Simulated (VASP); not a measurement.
Set up this calculation in VASP 6.6.1, as the native input.

| Item | Value |
| --- | --- |
| Task | single point |
| Functional | PBE |
| Dispersion | D3(BJ) |
| Potentials or basis | VASP PAW PBE potentials, release 64 (Sn_d, S, Se) |
| Cutoff | 520 eV |
| k mesh | 12 × 12 × 1 |
| Occupations | gaussian, width 0.01 eV |
| Spin | no spin polarisation |
| Dipole correction | yes |
| Further INCAR settings | ALGO = Fast; EDIFF = 1e-06; NBANDS = 20 |

The structure of SnSeS lies in POSCAR:

```
SnSeS
1.0
    3.6699544060      0.0000000000      0.0000000000
   -1.8349772030      3.1782737463      0.0000000000
    0.0000000000      0.0000000000     32.0000000000
Sn S Se
1 1 1
Direct
    0.0000000000      0.0000000000      0.5016761035
    0.3333333333      0.6666666667      0.5512550524
    0.3333333333      0.6666666667      0.4470688441
```

The cell was built by a generator and needn't be a form met in nature.

The input as run:

INCAR

```
SYSTEM = SnSeS
ALGO = Fast ; DIPOL = 0.5 0.5 0.500
EDIFF = 1E-6 ; ENCUT = 520
GGA = PE ; IDIPOL = 3
ISIF = 2 ; ISMEAR = 0
IVDW = 12 ; LASPH = .True.
LCHARG = .True. ; LDIPOL = .True.
LELF = .True. ; LREAL = .False.
LVACPOTAV = .True. ; LVHAR = .True.
LWAVE = .False. ; NBANDS = 20
NELM = 100 ; PREC = Accurate
SIGMA = 0.01
```

KPOINTS

```
k-points
0
Gamma
  12 12 1
  0 0 0
```

Potentials or basis: VASP PAW PBE potentials, release 64 (Sn_d, S, Se).

Launch:

```sh
$ cat potpaw_PBE.64/Sn_d/POTCAR potpaw_PBE.64/S/POTCAR potpaw_PBE.64/Se/POTCAR > POTCAR
$ mpirun -np 1 vasp_std > vasp.out
```

It gave:

| Quantity | Value |
| --- | --- |
| Largest force | 0.013 eV/Å |
| Band gap on the k mesh | 0.16 eV, indirect (least direct gap 0.61 eV) |
| Dispersion energy per atom | -0.245 eV |
| Ionisation potential of the upper face | 5.90 eV |

Caveat: spin-orbit coupling is left out, which moves the levels of the heavy elements.

It took 4.7 min on 1 thread of Intel(R) Xeon(R) Platinum 8488C (Sapphire Rapids) (shared host), peak memory 0.56 GiB.
